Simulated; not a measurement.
All numbers below come from DFT PBE, scalar-relativistic, plane waves, PAW. All cells share a 420 eV cutoff and Γ-centred k meshes spaced about 0.3 Å⁻¹ or finer (0.25 for metals, 2π included). No spin polarisation.

These are static total energies at zero pressure.

Two relaxed structures of Si4W:

A.

```yaml
crystal:
  lattice:
    - [-2.57273, 2.57273, 3.08530]
    - [2.57273, -2.57273, 3.08530]
    - [2.57273, 2.57273, -3.08530]
  atoms:
    - { symbol: Si, position: [0.16426, 0.16426, 0.63366] }
    - { symbol: Si, position: [0.83574, 0.46939, 0.00000] }
    - { symbol: Si, position: [0.53061, 0.53061, 0.36634] }
    - { symbol: Si, position: [0.46939, 0.83574, 0.00000] }
    - { symbol: W, position: [0.00000, 0.00000, 0.00000] }
```

B.

```yaml
crystal:
  lattice:
    - [-1.66470, 1.66470, 6.35293]
    - [1.66470, -1.66470, 6.35293]
    - [1.66470, 1.66470, -6.35293]
  atoms:
    - { symbol: Si, position: [0.21064, 0.21064, 0.00000] }
    - { symbol: Si, position: [0.78936, 0.78936, 0.00000] }
    - { symbol: Si, position: [0.40196, 0.40196, 0.00000] }
    - { symbol: Si, position: [0.59804, 0.59804, 0.00000] }
    - { symbol: W, position: [0.00000, 0.00000, 0.00000] }
```

Task: Which would you expect to be lower, and how large is the difference?

Result: B is lower, by 52 meV/atom. A has space group I-42m (No. 121), 16.3 Å³/atom and no gap on its mesh; B has space group I4/mmm (No. 139), 14.1 Å³/atom and no gap. Counting Si atoms around W (those within 1.25 times the shortest such distance or 1.15 times the sum of covalent radii, 1.27 where that leaves under three), A has W 8 and B has W 10. B holds Si–Si bonds in all directions (shortest 2.43 Å); in A the shortest Si–Si distance is 2.66 Å, near bonding range too. The denser one is the lower, and pressure would at first widen the difference. Even the lower one lies +0.17 eV/atom against the reference forms of the elements (uncorrected), so neither is stable at this level. Both come from trial cells of a structure search, whose lowest cell (Ccce, 14.9 Å³/atom) lies 96 meV/atom below the lower of the two.

These runs have no spin–orbit coupling, which can matter for W. Cells relaxed within their symmetry can be saddle points. Some candidate types were left out of the draw beforehand, so a known form may be missing.

Run times: 3 of the runs behind this (PBE cell relaxation; inputs of 5 to 10 atoms) took 40 to 97 s of wall time each, on one thread of Arm Neoverse V2. Launch command: `dft run input.yaml --threads 1 --pin off --max-ram 2560MiB --backend cpu --events-out ev --progress --plain --runs-dir out`. The hosts were shared with other jobs. The program was a development build.
